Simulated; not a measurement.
Computed with DFT PBE, scalar-relativistic, plane waves, PAW. All cells share a 420 eV cutoff and Γ-centred k meshes spaced at most about 0.3 Å⁻¹ (about 0.25 or finer for metals, 2π included). Spin is collinear in cells that carry moments; the others ran without spin or lost their moments.

Temperature and zero-point effects are left out.

Two forms of Co2W3 were relaxed alike.

A. (parallel moments up to 1.3 μB) Space group Fmmm (No. 69), orthorhombic, a = 3.300 Å, b = 4.215 Å, c = 20.309 Å. Co has 2 Co at 2.35 Å, 2 W at 2.56 Å, 6 Co at 2.68–2.69 Å and 2 W at 2.87 Å; W on a site of symmetry mm2 is surrounded by 2 Co at 2.56 Å, 6 W at 2.68–2.82 Å, 2 Co at 2.87 Å, 2 W at 3.11 Å and 2 W at 3.30 Å; W on a site of symmetry mmm is surrounded by 8 W at 2.68–2.82 Å, 4 W at 3.11 Å and 2 W at 3.30 Å.

B. (no moments) Space group R-3m (No. 166), trigonal, a = 4.286 Å, c = 13.254 Å. Co is surrounded by 5 W at 2.60–2.68 Å, 3 Co at 2.65 Å and 6 W at 3.02–3.03 Å; W on a site of symmetry -3m is surrounded by 6 W at 2.64 Å, 2 Co at 2.68 Å and 6 Co at 3.02 Å; W on a site of symmetry 3m has 4 W at 2.55–2.64 Å, 4 Co at 2.60–2.67 Å, 3 Co at 3.03 Å and 3 W at 3.10 Å.

Problem. Which is lower in energy, and by how much?

Solution. A is lower, by 82 meV/atom. A has space group Fmmm (No. 69), 14.1 Å³/atom and no gap on its mesh; B has Co and W ordered on bcc sites, space group R-3m (No. 166), 14.1 Å³/atom and no gap. Counting all near atoms (those within 1.25 times the shortest distance at each site; a plus sign parts nearer from farther groups; a slash parts the counts of unlike sites), A has Co 12, W 12/8+6 and B has Co 8+6, W 8+6. Their magnetic states differ too, which can make part of the margin. Even the lower one lies +0.16 eV/atom against the reference forms of the elements (uncorrected), so neither is stable at this level. Both come from invented guesses.

These runs have no spin–orbit coupling, which can matter for W. Another magnetic order may lie lower. Cells relaxed within their symmetry can be saddle points.
